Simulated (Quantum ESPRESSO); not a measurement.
Write the native input for Quantum ESPRESSO 7.5 that does the following.

* Task: real-space fields
* Functional: PW86PBE
* Dispersion: D3(BJ)
* Potentials or basis: GBRV 1.5 LDA
* Cutoff: 612 eV
* Density cutoff: 4898 eV
* k mesh: 9 × 9 × 6
* Occupations: methfessel-paxton, width 0.05 eV
* Spin: no spin polarisation
* Mixing beta: 0.5
* Most SCF iterations: 120
* SCF threshold: 1e-06 Ry
* Mixing mode: local-TF

Crystal: BeAl5N.

```
Be Al N
1.0
     3.84376    0.00000    0.00000
     0.00000    3.84376    0.00000
     0.00000    0.00000    6.17540
Be Al N
1 5 1
Cartesian
  0.0000 0.0000 3.0877
  1.9219 1.9219 0.0000
  0.0000 1.9219 4.2795
  1.9219 0.0000 1.8959
  0.0000 1.9219 1.8959
  1.9219 0.0000 4.2795
  0.0000 0.0000 0.0000
```

The cell was built by a generator and needn't be a form met in nature.

The input as run:

pw.in

```
&CONTROL
  calculation = 'scf'
  prefix = 'pwscf'
  outdir = './tmp'
  pseudo_dir = './pseudo'
  tprnfor = .true.
  tstress = .true.
  disk_io = 'low'
/
&SYSTEM
  ibrav = 0
  nat = 7
  ntyp = 3
  ecutwfc = 45
  ecutrho = 360
  nbnd = 19
  input_dft = 'pw86pbe'
  occupations = 'smearing'
  smearing = 'mp'
  degauss = 0.00367493
  vdw_corr = 'grimme-d3'
  dftd3_version = 4
/
&ELECTRONS
  conv_thr = 1d-06
  electron_maxstep = 120
  mixing_beta = 0.5
  mixing_mode = 'local-TF'
/
ATOMIC_SPECIES
Be     9.0122 be_lda_v1.4.uspp.F.UPF
Al    26.9815 al_lda_v1.uspp.F.UPF
N     14.0070 n_lda_v1.2.uspp.F.UPF
CELL_PARAMETERS bohr
   7.2636593202    0.0000000000    0.0000000000
   0.0000000000    7.2636593202    0.0000000000
   0.0000000000    0.0000000000   11.6698133494
ATOMIC_POSITIONS bohr
Be     0.0000000000    0.0000000000    5.8349066747
Al     3.6318296601    3.6318296601    0.0000000000
Al     0.0000000000    3.6318296601    8.0871454083
Al     3.6318296601    0.0000000000    3.5826679411
Al     0.0000000000    3.6318296601    3.5826679411
Al     3.6318296601    0.0000000000    8.0871454083
N      0.0000000000    0.0000000000    0.0000000000
K_POINTS automatic
9 9 6 0 0 0
```

pp_density.in

```
&INPUTPP
  prefix = 'pwscf'
  outdir = './tmp'
  filplot = 'density.dat'
  plot_num = 0
/
&PLOT
  nfile = 1
  filepp(1) = 'density.dat'
  iflag = 3
  output_format = 6
  fileout = 'density.cube'
/
```

pp_potential.in

```
&INPUTPP
  prefix = 'pwscf'
  outdir = './tmp'
  filplot = 'potential.dat'
  plot_num = 11
/
&PLOT
  nfile = 1
  filepp(1) = 'potential.dat'
  iflag = 3
  output_format = 6
  fileout = 'potential.cube'
/
```

pp_potential_ks.in

```
&INPUTPP
  prefix = 'pwscf'
  outdir = './tmp'
  filplot = 'potential_ks.dat'
  plot_num = 1
/
&PLOT
  nfile = 1
  filepp(1) = 'potential_ks.dat'
  iflag = 3
  output_format = 6
  fileout = 'potential_ks.cube'
/
```

Potentials or basis: GBRV 1.5 LDA.

Command:

```console
$ OMP_NUM_THREADS=1 pw.x -in pw.in > pw.out
$ OMP_NUM_THREADS=1 pp.x -in pp_density.in > pp_density.out
$ OMP_NUM_THREADS=1 pp.x -in pp_potential.in > pp_potential.out
$ OMP_NUM_THREADS=1 pp.x -in pp_potential_ks.in > pp_potential_ks.out
```

It gave:

The pressure is 9.9 GPa and the largest force is 2.420 eV/Å. The band gap on the k mesh is none (metal or under the smearing width).

Caveat: the potentials were made for another functional, which shifts forces and pressure; pairwise dispersion overbinds metals, which lowers pressure and volume.

It took 27 s on 1 thread of AMD EPYC 9R45 (Zen 5), on a shared host, peak memory 0.27 GiB.
